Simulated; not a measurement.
Crystal: TePd.

```
Pd Te
1.0
     3.63109    0.00000    0.00000
     0.00000    3.63109    0.00000
     0.00000    0.00000    3.63109
Pd Te
1 1
Cartesian
  0.0000 0.0000 0.0000
  1.8155 1.8155 1.8155
```

Measurements of this composition are mostly on another form, of space group No. 194.

Base run:

```yaml
Program: an electronic-structure code
Functional: PBE
Potentials_or_basis: all-electron LAPW, scalar-relativistic
Cutoff: 189 eV (chosen from the basis error)
Basis_error_allowed: 0.001 eV/atom
k_mesh: 5 × 5 × 5
Occupations: gaussian, width 0.05 eV
Spin: collinear spin, ferromagnetic start
Starting_moments: "[0.5, 0.0] μB"
Hubbard_terms: Pd d U = 6 eV
```

Its results: band gap on the k mesh none (metal or under the smearing width); pressure -9.7 GPa; net moment 0.00 μB per cell.

Task: The run is repeated on the same cell with these changes: functional from PBE to PBEsol. What comes out?

Result: Band gap on the k mesh none (metal or under the smearing width); pressure -13.8 GPa; net moment 0.00 μB per cell.

PBEsol binds more tightly than PBE, so the same cell stands under less pressure.

Caveats: the k mesh is thin for a metal, which can move the energy by tens of meV per atom; U is the effective U less J, on atomic orbitals that reach past the spheres; the U is typed as a test and isn't derived for this compound; the starting moments weren't kept.

Wall time of the runs with 2 atoms in the input: PBEsol+U single point, 12 s; PBE+U single point, 12 s. They ran on one thread of Arm Neoverse V2. Launch command: `dft run input.yaml --threads 1 --pin off --max-ram 3072MiB --backend cpu --events-out ev --progress --plain --runs-dir out`. This isn't a like-for-like benchmark. The hosts were shared with other jobs. The program was a development build.
